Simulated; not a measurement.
**One structure, 3 elements: CaTa3, SrTa3, BaTa3**

Plane-wave DFT with scalar-relativistic PAW potentials, cutoff 420 eV, Γ-centred meshes chosen by cell and gap, Gaussian smearing with energies taken to zero width. Every cell was relaxed (cell and atoms) in a run of its own, within the symmetry of its start. Functional: PBE.

All members share space group Fm-3m and the same sites; only the element on one set of sites changes (Ca, Sr, Ba). Members needn't be the stable form of their composition. Energies over the elements, where given, are against the elements' standard states in the same functional (H₂, N₂, O₂ and halogens uncorrected, Hg as a solid). The first member:

Space group Fm-3m (No. 225). a = 6.875 Å, b = 6.875 Å, c = 6.875 Å, α = 90.00°, β = 90.00°, γ = 90.00°
| atom | site | symmetry | x | y | z |
| --- | --- | --- | --- | --- | --- |
| Ca | 4a | m-3m | 0.0000 | 0.0000 | 0.0000 |
| Ta | 4b | m-3m | 0.5000 | 0.0000 | 0.0000 |
| Ta | 8c | -43m | 0.2500 | 0.7500 | 0.7500 |

| compound | V (Å³/atom) | a (Å) | energy over elements (eV/atom) |
| --- | --- | --- | --- |
| CaTa3 | 20.31 | 6.875 | 0.703 |
| BaTa3 | 21.45 | 7.001 | 1.112 |

Question: Predict the member with Sr.

Answer: V (Å³/atom) 21.32, a (Å) 6.987, energy over elements (eV/atom) 1.009. Interpolating linearly in period between Ca and Ba would give 20.88 Å³/atom (2.1 % too small), with 0.908 eV/atom over the elements. Over the whole series the volume grows at each step down the group; all are metallic on the mesh; none is bound against its elements in this structure, and Ca comes closest.

Spin-orbit coupling is left out, which matters for the bands of heavy elements.

Timing: 7 timed runs behind this took 2.9 to 47 s of wall time each (median 5.4 s), on one thread of various Arm Neoverse and Intel Xeon processors (where recorded). Launch command of the longest: `dft run input.yaml --threads 1 --pin off --max-ram 2560MiB --backend cpu --events-out ev --progress --plain --runs-dir out`. Some hosts were shared, so the times are rough. The program was a development build.
